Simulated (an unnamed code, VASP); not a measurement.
# Two plane-wave programs on KS

INCAR

```
SYSTEM = KS
  PREC = Accurate
  ENCUT = 520
  EDIFF = 1E-7
  ISMEAR = 0
  SIGMA = 0.1
  LREAL = .FALSE.
  LASPH = .TRUE.
  NELM = 100
  ALGO = Fast
  ISIF = 2
  LWAVE = .FALSE.
  LCHARG = .FALSE.
  LDIPOL = .TRUE.
  IDIPOL = 3
  DIPOL = 0.5 0.5 0.289
  GGA = PE
  NBANDS = 14
```

File KPOINTS:

```
Automatic mesh
0
G
  18 18 1
  0 0 0
```

File POSCAR:

```
KS
1.0
    3.4298204046      0.0000000000      0.0000000000
   -1.7149102023      2.9703116008      0.0000000000
    0.0000000000      0.0000000000     29.4036341257
K S
1 1
Direct
    0.0000000000      0.0000000000      0.3370130385
    0.0000000000      0.0000000000      0.2411467879
```

Input for the unnamed code:

```yaml
crystal:
  lattice:
    - [3.4298204046, 0.0, 0.0]
    - [-1.7149102023, 2.9703116008, 0.0]
    - [0.0, 0.0, 29.4036341257]
  atoms:
    - { symbol: K, position: [0.0, 0.0, 0.3370130385] }
    - { symbol: S, position: [0.0, 0.0, 0.2411467879] }
  periodic: [true, true, false]
basis:
  ecutwfc: 420
kpoints:
  mp_grid: { grid: [18, 18, 1] }
  band_path:
    path:
      - [0.0, 0.0, 0.0]
      - [0.5, 0.0, 0.0]
      - [0.33333333, 0.33333333, 0.0]
      - [0.0, 0.0, 0.0]
    npoints: 14
hamiltonian:
  xc: pbe
scf:
  occupations: { method: gaussian, width: 0.1 }
  n_extra_bands: 6
output:
  forces: true
  stress: true
  eigenvalues: true
  populations: true
  dos: { projected: true, de: 0.02, nscf_kmesh: { grid: [22, 22, 1] } }
  bader: true
  write_density: true
  write_potential: true
  elf: true
  volumetric_format: npy
```

The cell was built by a generator and needn't be a form met in nature.

Alike in both runs: task single point; functional PBE; k mesh 18 × 18 × 1; occupations gaussian, width 0.1 eV; no spin polarisation.

|  | VASP | unnamed code |
| --- | --- | --- |
| version | VASP 6.6.1 | unnamed code |
| potentials or method | VASP PAW PBE potentials, release 64 (K_sv, S) | scalar-relativistic, plane waves, PAW |
| plane-wave cutoff (eV) | 520 | 420 |
| valence electrons in the cell | 15 | 15 |

The unnamed code gave:

* gap on the k mesh at the Fermi level (eV): none
* rms of the force components (eV/Å): 0.000

Question: What did VASP give for the same quantities?

Answer: gap on the k mesh at the Fermi level (eV): none; rms of the force components (eV/Å): 0.007.

Atom by atom the forces differ by 0.008 eV/Å (rms over components). A gap of «none» marks a metal or a gap that the smearing closes. The unnamed code warned: «xc_potential_rough_in_thin_density».

Time and hardware:

- unnamed code: 57 s of wall time on 1 thread of an Arm Neoverse V1, started by `dft run input.yaml --threads 1 --pin off --max-ram 2048MiB --backend cpu --events-out ev --progress --plain --runs-dir out`.

Each time is that of a single run on a host shared with other jobs, which can slow it. A time includes anything else that the run computed. The unnamed code was a development build. These times show the scale of the cost.
